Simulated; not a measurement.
**RbBr: a single-point run**

The task is a single-point run on RbBr. The structure is shown as the input types it. The cell is built on a prototype (zincblende) and needn't be the phase found in nature.

Method: density functional or hybrid calculation with the settings of its input, plane waves (as first typed).

2 further runs of the same task are left out: 2 that didn't finish.

## 1. The starting structure

The structure is cubic, space group F-43m (No. 216). The conventional cell has a = 7.739 Å, b = 7.739 Å, c = 7.739 Å, α = 90.00°, β = 90.00°, γ = 90.00°. Around Rb (site symmetry -43m) lie 4 Br at 3.35 Å. Br (site symmetry -43m) has 4 Rb at 3.35 Å as nearest neighbours.

Coordinates:

```cif
data_structure
_symmetry_space_group_name_H-M 'F-43m'
_symmetry_Int_Tables_number 216
_cell_length_a 7.7390
_cell_length_b 7.7390
_cell_length_c 7.7390
_cell_angle_alpha 90.000
_cell_angle_beta 90.000
_cell_angle_gamma 90.000
_cell_volume 463.50
loop_
_atom_site_label
_atom_site_type_symbol
_atom_site_symmetry_multiplicity
_atom_site_Wyckoff_symbol
_atom_site_fract_x
_atom_site_fract_y
_atom_site_fract_z
_atom_site_occupancy
Rb1 Rb 4 a 0.00000 0.00000 0.00000 1
Br1 Br 4 d 0.25000 0.25000 0.75000 1
```

## 2. Running it

Contents of input.yaml:

```yaml
crystal:
  lattice:
    - [0.0, 3.8694968646, 3.8694968646]
    - [3.8694968646, 0.0, 3.8694968646]
    - [3.8694968646, 3.8694968646, 0.0]
  atoms:
    - { symbol: Rb, position: [0.0, 0.0, 0.0] }
    - { symbol: Br, position: [0.25, 0.25, 0.25] }
kpoints:
  mp_grid: { grid: [4, 4, 4] }
hamiltonian:
  xc: hse06
scf:
  occupations: { method: fixed }
  n_extra_bands: 4
  convergence: { dr2_threshold: 1.0 }
  max_iter: 54
output:
  forces: true
  stress: true
  eigenvalues: true
```

The run is started by

```bash
> dft run input.yaml --threads 4 --pin off --max-ram 3686MiB --backend cpu --events-out ev --progress --plain --runs-dir out
```

**Question.** How will this run end, and is anything wrong with its input?

The program finished normally, with warnings (force scf threshold loose, stress exchange threshold loose, stress scf threshold loose). Its log warns: «scf.convergence.dr2_threshold = 1e0 eV is looser than this run's default, which is 1e-7 eV or tighter. The error in the forces grows as the threshold's square root ...»

The threshold asked is loose, but the program put off the close and ended at dr2 = 3.1e-10, so little accuracy was lost here.

To check: delete scf.convergence.dr2_threshold (the default then holds).

Timing: of two timed runs behind this (inputs of 2 atoms), the shorter took 9.3 s of wall time and the longer 11 s, on 4 threads of Arm Neoverse V1. For example: HSE06 single point, 11 s. The hosts were shared with other jobs. The program was a development build.
